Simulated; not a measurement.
Relaxed sheet of NiO$_{2}$ (a trial structure of the 1T type), cell area A = 6.843 Å²:

```
CELL_PARAMETERS angstrom
2.81099 0.00000 0.00000
-1.40549 2.43439 0.00000
0.00000 0.00000 32.00000
ATOMIC_POSITIONS crystal
Ni 0.00000 0.00000 0.50000
O 0.33333 0.66667 0.52955
O 0.66667 0.33333 0.47045
```

Theory: DFT PBE+D3(BJ), scalar-relativistic, plane waves, PAW. Cutoff 420 eV; k points 12×12×1 on the computed 3-atom cell (Γ-centred); Gaussian smearing, width 0.02 eV; no spin polarisation. The sheet is isolated along c (Coulomb cut-off).

Under biaxial strain, atoms relaxed, stress positive in compression; ΔE is the free energy at this smearing, of which the stress is the derivative:

```
strain (%)  σxx (N/m)  σyy (N/m)  ΔE (meV/cell) thickness (Å)
        -2      3.844      3.844          31.39          1.941
        +2     -3.295     -3.295          29.12          1.843
```

Task: Which in-plane elastic constants follow from the stresses?

Result: With εxx = εyy = ε the tension along x is (C11 + C12)ε. The central difference gives C11 + C12 = (3.844 − (-3.295))/0.04 = 178.5 N/m and C22 + C12 = 178.5 N/m. The layer modulus for a change of area, (C11 + C22 + 2C12)/4, is 89.2 N/m.

Task: Do the energies agree?

Result: The second difference [ΔE(−ε) + ΔE(+ε)]/(A·ε²) = (31.39 + 29.12) meV/(6.843 Å² × 0.0004) × 16.02 N/m per eV/Å² = 354.1 N/m should equal C11 + C22 + 2C12 = 356.9 N/m; they differ by 0.8 %, so the two routes agree. The stress in compression and in tension differ in size because of the third-order constants.

Task: The unstrained thickness between the outer atoms is 1.891 Å. How does it respond?

Result: d ln t/dε = (1.843 − 1.941)/(1.891 × 0.04) = -1.30: the sheet thins as it is stretched, as its bonds turn towards the plane.

Task: The gap on the k mesh is 1.427 eV at −2 %, 1.319 eV unstrained and 1.216 eV at +2 %. What is its slope?

Result: On the stretched side -51 meV a percent, on the compressed side -54 meV a percent.

Cost: 6 runs of about 2.7 core-minutes in all, on Intel Xeon Platinum 8488C (Sapphire Rapids) (shared hosts).

The biaxial response is that of a stiff, covalently bonded oxide layer that softens on stretching, as expected for an anharmonic bond potential. The thinning is much weaker than rigid Ni–O bonds would require: rotation towards the plane takes up only part of the strain, and the bonds themselves must lengthen as well. This bond stretching helps explain the large in-plane stiffness, since changing the angles alone would usually cost less energy.

The gap falls steadily from compression to tension. In the formal Ni(IV), low-spin d⁶ picture, the empty eg-derived states are σ-antibonding with O 2p. Longer bonds reduce that overlap and probably lower the conduction edge, while the flattening of the octahedra may also shift the t2g–O 2p valence states.

Equal biaxial strain fixes only the sum C11 + C12, so Young's modulus, Poisson's ratio and the resistance to in-plane shear remain undetermined.
